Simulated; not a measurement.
Method: DFT PBE, scalar-relativistic, plane waves, PAW. Settings: cutoff 420 eV, Γ-centred meshes spaced at most about 0.3 Å⁻¹, and about 0.25 Å⁻¹ or finer for metals (2π included), Gaussian smearing. No spin polarisation.

Temperature and zero-point effects are left out.

Compare these two cells of AlB3P4, each relaxed at this level.

1.

```
CELL_PARAMETERS angstrom
-2.40496 2.40496 4.77999
2.40496 -2.40496 4.77999
2.40496 2.40496 -4.77999
ATOMIC_POSITIONS crystal
Al 0.00000 0.00000 0.00000
B 0.50000 0.50000 0.00000
B 0.75000 0.25000 0.50000
B 0.25000 0.75000 0.50000
P 0.14268 0.58822 0.00000
P 0.58822 0.14268 0.00000
P 0.85732 0.85732 0.44554
P 0.41178 0.41178 0.55446
```

2.

```
CELL_PARAMETERS angstrom
3.33749 0.00000 0.00000
-1.66874 2.89035 0.00000
0.00000 0.00000 11.40631
ATOMIC_POSITIONS crystal
Al 0.33333 0.66667 0.50437
B 0.33333 0.66667 0.00183
B 0.66667 0.33333 0.23244
B 0.66667 0.33333 0.76990
P 0.33333 0.66667 0.17682
P 0.33333 0.66667 0.71374
P 0.66667 0.33333 0.40571
P 0.66667 0.33333 0.94519
```

Question: Which form is favoured at zero pressure, and by what margin per atom?

Answer: Cell 1 is lower, by 29 meV/atom. Cell 1 has Al and B ordered on zinc blende sites, space group I-42m (No. 121), 13.8 Å³/atom and a gap of 0.92 eV on its mesh; cell 2 has Al and B ordered on wurtzite sites, space group P3m1 (No. 156), 13.8 Å³/atom and no gap. In cell 1, Al has 4 P at 2.28 Å; B on a site of symmetry -42m is surrounded by 4 P at 1.99 Å; P is surrounded by 3 B at 1.99–2.04 Å and 1 Al at 2.28 Å; 1 more site not described. In cell 2, Al has 3 P at 2.23 Å and 1 P at 2.39 Å; B on its first site is surrounded by 4 P at 2.00–2.03 Å; around P on its first site lie 4 B at 2.00–2.03 Å; 5 more sites not described. Both come from invented guesses. The lowest form computed isn't among them: it has Al and B ordered on zinc blende sites, space group P-4m2 (No. 115), 13.8 Å³/atom and lies 21 meV/atom below the best shown.

For metals, differences of a few meV/atom aren't resolved. Kohn–Sham gaps at this level usually fall short of measured ones. Cells relaxed within their symmetry can be saddle points. Some candidate types were left out of the draw beforehand, so a known form may be missing.
